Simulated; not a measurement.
# NaH: a single-point run

Wanted: a converged single-point run for NaH, and a check of what comes out. The structure is shown as the input types it.

Program: an electronic-structure code. Level of theory: density functional or hybrid calculation with the settings of its input, plane waves (as first typed). These are calculated values, not measurements.

**1. Starting point**

The structure is cubic, space group Fm-3m (No. 225). The conventional cell has a = 4.795 Å, b = 4.795 Å, c = 4.795 Å, α = 90.00°, β = 90.00°, γ = 90.00°. Around Na (site symmetry m-3m) lie 6 H at 2.40 Å. H (site symmetry m-3m) has 6 Na at 2.40 Å as nearest neighbours.

Structure file:

```cif
data_structure
_symmetry_space_group_name_H-M 'Fm-3m'
_symmetry_Int_Tables_number 225
_cell_length_a 4.7950
_cell_length_b 4.7950
_cell_length_c 4.7950
_cell_angle_alpha 90.000
_cell_angle_beta 90.000
_cell_angle_gamma 90.000
_cell_volume 110.25
loop_
_atom_site_label
_atom_site_type_symbol
_atom_site_symmetry_multiplicity
_atom_site_Wyckoff_symbol
_atom_site_fract_x
_atom_site_fract_y
_atom_site_fract_z
_atom_site_occupancy
Na1 Na 4 a 0.00000 0.00000 0.00000 1
H1 H 4 b 0.50000 0.00000 0.00000 1
```

**2. The run**

input.yaml reads:

```yaml
crystal:
  lattice:
    - [0.0, 2.3975122917, 2.3975122917]
    - [2.3975122917, 0.0, 2.3975122917]
    - [2.3975122917, 2.3975122917, 0.0]
  atoms:
    - { symbol: Na, position: [0.0, 0.0, 0.0] }
    - { symbol: H, position: [0.5, 0.5, 0.5] }
kpoints:
  mp_grid: { grid: [6, 6, 6] }
hamiltonian:
  xc: pbe
scf:
  occupations: { method: fixed }
  n_extra_bands: 4
  mixing: { beta: 0.005 }
  max_iter: 96
output:
  forces: true
  stress: true
  eigenvalues: true
```

Run with:

```console
$ dft run input.yaml --threads 4 --pin off --max-ram 3686MiB --backend cpu --events-out ev --progress --plain --runs-dir out
```

**Question.** How will this run end, and is anything wrong with its input?

The run converged and reported no error. That alone doesn't make the input a sound one.

The suspect setting: scf.mixing.beta is 0.005. What could go wrong: mixing too weak. Here it converged all the same; such a setting changes the road, not the converged state.

The test: delete scf.mixing.beta (the default then holds).

Of two timed runs behind this (inputs of 2 atoms), the shorter needed 0.17 s of wall time and the longer 0.19 s, on 4 threads of Intel Xeon 6975P-C (Granite Rapids). Of these: PBE single point, 0.19 s. The hosts were shared, so the times are rough. The program was a development build.
